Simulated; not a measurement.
WC-type ThP

Method: r²SCAN, scalar-relativistic; no spin polarisation; PAW, 500 eV, 10×10×10 k-mesh, Gaussian smearing of 0.05 eV; PAW files: the program's generated set soft_2.

```
Th P
1.0
     3.96574    0.00000    0.00000
    -1.98287    3.43443    0.00000
     0.00000    0.00000    3.75615
Th P
1 1
Direct
  0.00000 0.00000 0.00000
  0.66667 0.33333 0.50000
```

The start was a prototype's sites filled with these elements. The Crystallography Open Database lists the compound in space group Fm-3m (rock salt), so this is a trial structure.

The cell is relaxed to zero pressure at this level.

The cell has space group P-6m2 (read at 0.01 Å). In it the stress is 0.03, 0.03, 0.03, 0.00, 0.00, 0.00 GPa and the largest force component 0.000 eV/Å. Each change below starts from this cell, without further relaxation. Stress is in GPa, positive in compression, in the order xx, yy, zz, yz, xz, xy; energies are counted from the cell above and are free energies with the smearing's entropy, which match forces and stress in a metal.

Problem. What happens when atom 2 (P) is moved by 0.12 Å along x?

Solution. The energy changes by 38.6 meV per cell, and the force on it along the shift is -0.651 eV/Å (−F/u = 5.42 eV/Å²). Stress: 0.41, 0.18, 0.65, 0.00, 0.00, -1.56.
| atom | Fx (eV/Å) | Fy | Fz |
| --- | --- | --- | --- |
| Th1 | 0.651 | -0.065 | 0.000 |
| P2 | -0.651 | 0.065 | 0.000 |
In a harmonic crystal the energy would rise by −½F·u = ½ × 5.42 × 0.12² eV = 39.0 meV, which matches.

Problem. What stress follows from an engineering strain of -1 % in xx, atoms carried along?

Solution. 1.55, 0.65, 0.73, 0.00, 0.00, 0.00 GPa; the energy changes by 2.5 meV per cell.
| atom | Fx (eV/Å) | Fy | Fz |
| --- | --- | --- | --- |
| Th1 | 0.000 | -0.045 | 0.000 |
| P2 | 0.000 | 0.045 | 0.000 |
The change of the stress over the strain gives a clamped-atom stiffness of about 152 GPa for this component, a secant value that lies under the elastic constant in tension and over it in compression, by several per cent for each per cent of strain.
In a harmonic crystal the energy would rise by V(½Cε² − σ₀ε), with σ₀ the stress of the unstrained cell, = 2.5 meV, which matches.

Problem. All atoms and the cell are disturbed at random:
```xyz
2
Lattice="3.9746 -0.0089 -0.0158 -1.9950 3.3949 0.0100 -0.0149 0.0023 3.7207" Properties=species:S:1:pos:R:3 pbc="T T T"
Th    0.0693    0.0216    0.0167
P     1.9080    1.1053    1.8364
```
Give the energy change, the stress and the forces.

Solution. 79.2 meV per cell; stress 2.49, 2.26, 3.97, 0.14, 0.78, 2.39 GPa.
```
atom  Fx (eV/Å)      Fy      Fz
 Th1     -0.889  -0.282  -0.284
  P2      0.889   0.282   0.284
```

For elements this heavy, spin–orbit coupling would shift levels and gaps; it isn't included here. The cell is a metal with an odd number of electrons, and spin polarisation wasn't tried.

Timing: 4 timed runs behind this (r2SCAN single point; inputs of 2 atoms) took 17 to 47 s of wall time each, on 2 threads of Arm Neoverse V1. Launch command: `dft run input.yaml --threads 2 --pin off --max-ram 3072MiB --backend cpu --events-out ev --progress --plain --runs-dir out`. The hosts were shared, and the program was a development build.
